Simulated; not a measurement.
Two states of EuZn2

```
Eu Zn
1.0
     0.03436    3.95133    3.86899
     4.12696   -0.07345    3.97680
     4.07258    4.00476   -0.01907
Eu Zn
2 4
Direct
  0.99283 0.00018 0.99520
  0.23864 0.24197 0.25857
  0.63341 0.62372 0.61826
  0.12400 0.62562 0.62910
  0.61468 0.63816 0.13881
  0.62996 0.13015 0.63380
```

Single point with r2SCAN. Cutoff 500 eV, PAW datasets, 4×4×4 (shifted by 0, 0, 0.5 steps) k mesh, fermi-dirac filling (width 0.1 eV).

State A: Eu1 up, Eu2 up (collinear spin). State B: Eu1 up, Eu2 down (collinear spin).

Q: Compare the two self-consistent states.

A: State A is lower by 12.2 meV an atom at zero smearing; in free energy at this smearing B lies +11.2 meV an atom from A.

```
state  free energy (meV/atom)  largest moment in a small sphere (μB)  net moment (μB/cell)  gap on mesh (eV)  pressure (GPa)  largest force (eV/Å)
    A                     0.0                                   6.86                 14.46             metal            -1.7                  0.40
    B                    11.2                                   6.79                  0.02             metal            -1.8                  0.41
```

Origin: a cell with some sites substituted, so it need not be a known compound. Caveats: the k mesh is coarse if the cell is a metal; f shells without a U or exact exchange are poorly placed.

Timing: of two timed runs behind this (inputs of 6 atoms), the shorter took 1.7 min of wall time and the longer 1.8 min, on one thread (processor not recorded). The program was a development build.
